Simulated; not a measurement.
An input:

```yaml
crystal:
  lattice:
    - [0.0, 3.0131475392, 3.0131475392]
    - [3.0131475392, 0.0, 3.0131475392]
    - [3.0131475392, 3.0131475392, 0.0]
  atoms:
    - { symbol: Zr, position: [0.125, 0.125, 0.125] }
    - { symbol: Zr, position: [0.875, 0.875, 0.875] }
hamiltonian:
  xc: pbe
  pseudopotentials:
    kind: paw
    paw:
      Zr: "pseudopotentials/Zr.paw"
basis:
  ecutwfc: 420
  fft_grid_basis: typed
kpoints:
  mp_grid: { grid: [10, 10, 10], shift: [0, 0, 0] }
magnetization:
  spin_polarized: false
scf:
  occupations: { method: fermi_dirac, width: 0.1 }
  lower_state_search: "off"
output:
  stress: true
```

Terminal output

```
Engine: dft, x86_64-unknown-linux-gnu
Pseudopotentials: kind: paw
Pseudopotential: Zr, paw, valence charge 12, recommended cutoff 420 eV (normal) 
Functional definition: PBE
  parameter kappa = 0.804
  parameter beta = 0.06672455060314922
  exchange = pbe_x(kappa = kappa, mu = beta*pi^2/3)
  correlation = pbe_c(beta = beta)
Crystal: 2 atoms, lattice volume = 54.713 Å³
Basis set: ecut = 420 eV, 1067 PW (Γ)
Bands: 16, of which v1, the nominal top of the filled ones, is band 12 counted from 1 (11 counted from 0)
Symmetry: 48 space group operations
Space group: Fd-3m (ITA 227), of the structure as read, at distance tolerance 3.8e-5 Å
k-points: 47 of 1000
Non-local potential: Zr, projectors of the file, l = 0: 3, l = 1: 2, l = 2: 2, l = 3: 2
PAW form: soft (Blöchl's): semilocal exchange-correlation on the pseudo side does not see the compensation charge
PAW one-centre angular grid: Zr, 590 points (default); XC on 64 Gauss nodes
Initial density: superposition of atomic densities (neutral atoms: chi_scale 0, normalization atom), corrected by the library's trained network
Initial wavefunctions: pseudopotential atomic-orbital guess
Functional: x = pbe(κ = 0.804, μ = 0.2195149727645171), c = pbe(β = 0.06672455060314922)
SCF iter   1: F=—  HF=-8362.835274 eV  |F-HF|=—  |Δ(HF+E_count)|=         —  Δρ=8.78e-3  dr2=3.45e-2  ethr=1.77e-3  ⟨swp⟩=4.7  Hψ=3199  notcnv=0
SCF iter   2: F=—  HF=-8362.833374 eV  |F-HF|=—  |Δ(HF+E_count)|=   1.90e-3  Δρ=4.82e-3  dr2=1.11e-2  ethr=1.44e-4  ⟨swp⟩=1.0  Hψ=1128  notcnv=0
SCF iter   3: F=—  HF=-8362.832745 eV  |F-HF|=—  |Δ(HF+E_count)|=   6.29e-4  Δρ=6.06e-4  dr2=2.72e-4  ethr=4.64e-5  ⟨swp⟩=2.0  Hψ=962  notcnv=0
SCF iter   4: F=—  HF=-8362.832736 eV  |F-HF|=—  |Δ(HF+E_count)|=   8.35e-6  Δρ=1.53e-4  dr2=8.83e-6  ethr=1.13e-6  ⟨swp⟩=2.7  Hψ=1374  notcnv=0
SCF iter   5: F=—  HF=-8362.832741 eV  |F-HF|=—  |Δ(HF+E_count)|=   4.99e-6  Δρ=5.46e-5  dr2=2.31e-6  ethr=3.68e-8  ⟨swp⟩=1.2  Hψ=818  notcnv=0
SCF iter   6: F=-8362.832742 eV  HF=-8362.832742 eV  |F-HF|=2.04e-8  |Δ(HF+E_count)|=   7.28e-7  Δρ=9.37e-6  dr2=2.71e-8  ethr=4.17e-10  ⟨swp⟩=3.0  Hψ=2985  notcnv=0
SCF 1 converged in 6 iterations: F = -8362.832742 eV  dr2 = 2.71e-8
SCF converged after 6 iterations
Free energy (F): -8362.832742 eV
Harris-Foulkes:  -8362.832742 eV  (|F-HF|=2.04e-8)
Internal energy: -8362.688841 eV  (E = F + TS)
E sigma→0 (E₀):  -8362.760791 eV
Entropy (-TS):   -0.143901 eV (-71.951 meV/atom)
Fermi energy:    11.006770 eV
--- Per-component energies (eV) ---
  E_band       = -260.405046
  E_kinetic    = 671.846204
  E_local      = -1677.177775  (includes V_loc(G=0)·N_el)
  E_nonlocal   = 168.509307
  E_hartree    = 560.595873
  E_xc         = -322.303167
  E_vxc        = -380.808390  (∫ρ·V_xc dr)
  E_paw        = -5910.650791  (= ΣΔE_a)
  E_vpaw       = -163.962760  (= ΣTr[D̂ρ^β])
  E_aug_tail   = 0.000053  (compensation charges beyond the density's cutoff)
  E_ewald      = -1853.508545
  E_smearing   = -0.143901  (= −TS)
  E_closure    = 0.000000  (closes the sum)
  Σ components = -8362.832742   (vs F -8362.832742, Δ=0.00e0)
--- Stress (GPa, compression-positive) ---
        5.263879       0.000000       0.000000
       -0.000000       5.263879       0.000000
       -0.000000      -0.000000       5.263879
  P = ⅓ Tr σ = 5.2639 GPa (52.639 kbar)
```

The PBE equation of state behind this (2 atoms in its input) took 3.9 s of wall time on one thread (processor not recorded). The program was a development build.
